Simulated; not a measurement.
The cell below belongs to a search over invented structures; it isn't taken from experiment.

Input and command of a plane-wave DFT calculation:

```yaml
crystal:
  lattice:
    - [-4.11501932, 4.11501932, 2.41923284]
    - [4.11501932, -4.11501932, 2.41923284]
    - [4.11501932, 4.11501932, -2.41923284]
  atoms:
    - { symbol: Pr, position: [0.75, 0.25, 0.5] }
    - { symbol: Pr, position: [0.0, 0.0, 0.0] }
    - { symbol: S, position: [0.375, 0.5632931, 0.6882931] }
    - { symbol: S, position: [0.3132931, 0.125, 0.6882931] }
    - { symbol: S, position: [0.875, 0.6867069, 0.3117069] }
    - { symbol: S, position: [0.4367069, 0.625, 0.3117069] }
basis:
  ecutwfc: 660
kpoints:
  mp_grid: { grid: [4, 4, 4] }
hamiltonian:
  xc: pbe
  pseudopotentials:
    kind: paw
    paw: { Pr: "pseudopotentials/pbe/nc/lanthanide_3plus/Pr.nc.paw" }
scf:
  occupations: { method: gaussian, width: 0.2 }
  lower_state_search: "off"
output:
  forces: true
  stress: true
  eigenvalues: true
relax:
  adjacent_minimum: "off"
  f_tol: 0.08
  max_steps: 16
  cell: { stress_tol: 0.8 }
```

```bash
dft run input.yaml --threads 1 --pin off --max-ram 2816MiB --backend cpu --events-out ev --progress --plain --runs-dir out
```

Processor: Intel(R) Xeon(R) Platinum 8375C CPU @ 2.90GHz (Ice Lake), 1 thread, on a host shared with other jobs.

**Question.** How long does it run, and how much memory does it take?

**Answer.** About 64 s, peak memory 0.55 GiB. It solves 29 bands at 13 k points (after reduction by symmetry) with about 6433 plane waves (on the last cell), in 43 SCF iterations over 7 ionic steps.

With its 4f electrons in the core of a norm-conserving potential, the lanthanide is trivalent by construction, without f bands, f moments or other valences.
